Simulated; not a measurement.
**ReS2: frozen-core PAW against all-electron methods**

```
CELL_PARAMETERS angstrom
0.00000 2.88178 2.88178
2.88178 0.00000 2.88178
2.88178 2.88178 0.00000
ATOMIC_POSITIONS crystal
Re 0.00000 0.00000 0.00000
S 0.25000 0.25000 0.25000
S 0.75000 0.75000 0.75000
```

Atom numbers follow the list: Re1, S2, S3.

The cell was built from the fluorite type and relaxed in the same program, and has space group Fm-3m; it needn't be a known or the stable phase.

Spin polarisation is left out, and whether a magnetic state lies lower isn't shown here.

Spin–orbit coupling is left out, though it moves levels of the heavy atoms by tenths of an eV or more.

Levels of theory: DFT, PBE, PAW with the program's default frozen-core files, scalar-relativistic; DFT, PBE, all-electron LAPW, scalar-relativistic.

For PAW: a Γ-centred 12×12×12 k mesh, Fermi–Dirac smearing of 0.08 eV, cutoff 420 eV, no spin polarisation. LAPW targets a basis error of 1 meV/atom. The runs share mesh, smearing and spin set-up. Plane-wave (PAW) pressures include the program's estimate of the Pulay term.

Stress and pressure are positive in compression.

Levels count from the Fermi level.

PAW results:

```csv
quantity,PAW
pressure (GPa),0.00
highest filled level at X (eV),-0.230
lowest empty level at X (eV),1.034
highest filled level at W (eV),-0.587
lowest empty level at W (eV),0.151
highest filled level at Γ (eV),-0.597
lowest empty level at Γ (eV),4.586
```

(1) What does full-potential LAPW give for the same quantities?

## Answers

(1) 
```tsv
quantity	LAPW
pressure (GPa)	0.07
highest filled level at X (eV)	-0.230
lowest empty level at X (eV)	1.035
highest filled level at W (eV)	-0.587
lowest empty level at W (eV)	0.150
highest filled level at Γ (eV)	-0.597
lowest empty level at Γ (eV)	4.589
```

Timing: of two timed runs behind this (inputs of 3 atoms), the shorter took 20 s of wall time and the longer 50 s, on one thread (processor not recorded). The program was a development build.
